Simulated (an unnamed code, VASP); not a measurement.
**AlFe4: VASP beside the unnamed code**

File INCAR:

```
ALGO = Normal
EDIFF = 1E-6
ENCUT = 520
GGA = PE
ISIF = 2
ISMEAR = 0
ISPIN = 2
LASPH = True
LCHARG = False
LMAXMIX = 4
LORBIT = 11
LREAL = False
LWAVE = False
MAGMOM = 0 4 4 4 4
NBANDS = 30
NELM = 150
PREC = Accurate
SIGMA = 0.1
```

File KPOINTS:

```
k-points
0
Gamma
  4 4 4
```

POSCAR

```
AlFe4
1.0
    4.0514180000      0.0000000000      0.0000000000
    0.0000000000      4.0514180000      0.0000000000
    0.0000000000      0.0000000000      4.0514180000
Al Fe
1 4
Direct
    0.0000000000      0.0000000000      0.0000000000
    0.5000000000      0.0000000000      0.0000000000
    0.0000000000      0.5000000000      0.0000000000
    0.0000000000      0.0000000000      0.5000000000
    0.5000000000      0.5000000000      0.5000000000
```

Input for the unnamed code:

```yaml
crystal:
  lattice:
    - [4.051418, 0.0, 0.0]
    - [0.0, 4.051418, 0.0]
    - [0.0, 0.0, 4.051418]
  atoms:
    - { symbol: Al, position: [0.0, 0.0, 0.0] }
    - { symbol: Fe, position: [0.5, 0.0, 0.0], spin: 4.0 }
    - { symbol: Fe, position: [0.0, 0.5, 0.0], spin: 4.0 }
    - { symbol: Fe, position: [0.0, 0.0, 0.5], spin: 4.0 }
    - { symbol: Fe, position: [0.5, 0.5, 0.5], spin: 4.0 }
basis:
  ecutwfc: 420
kpoints:
  mp_grid: { grid: [4, 4, 4] }
hamiltonian:
  xc: pbe
scf:
  occupations: { method: gaussian, width: 0.1 }
  lower_state_search: "off"
output:
  forces: true
  stress: true
  eigenvalues: true
  populations: true
magnetization:
  spin_polarized: true
```

Alike in both runs: task single point; functional PBE; k mesh 4 × 4 × 4; occupations gaussian, width 0.1 eV; collinear spin.

```csv
,VASP,unnamed code
version,VASP 6.6.1,unnamed code
potentials or method,"VASP PAW PBE potentials, release 64 (Al, Fe)","scalar-relativistic, plane waves, PAW"
plane-wave cutoff (eV),520,420
valence electrons in the cell,35,67
```

The unnamed code gave:

* gap on the k mesh at the Fermi level (eV): none
* pressure (GPa): 20.7
* net moment per atom (μB): 1.90
* size of the moment on the site where the two differ most (μB): 2.06

Problem. Which values does VASP return?

Solution. gap on the k mesh at the Fermi level (eV): none; pressure (GPa): 20.6; net moment per atom (μB): 1.89; size of the moment on the site where the two differ most (μB): 2.15.

Site moments also hang on the region over which each program counts them. A gap of «none» marks a metal or a gap that the smearing closes. The functional is the same, so the differences come from potentials, cutoffs and numerics. The two sets of potentials don't hold the same shells in valence.

Caveats: the k mesh is coarse (spacing up to 0.39 Å⁻¹), so the values aren't converged; so large a pressure means that the cell lies far from this level's equilibrium, or that cutoff or potentials fall short (VASP).

Cost of the runs:

- unnamed code: 5.2 s of wall time on 1 thread of an Intel Xeon Platinum 8375C (Ice Lake), started by `dft run input.yaml --threads 1 --pin off --max-ram 2560MiB --backend cpu --events-out ev --progress --plain --runs-dir out`.

Each time is that of a single run on a shared host, so it is rough. A run may also have computed things that aren't shown. The unnamed code was a development build. These times show the scale of the cost.
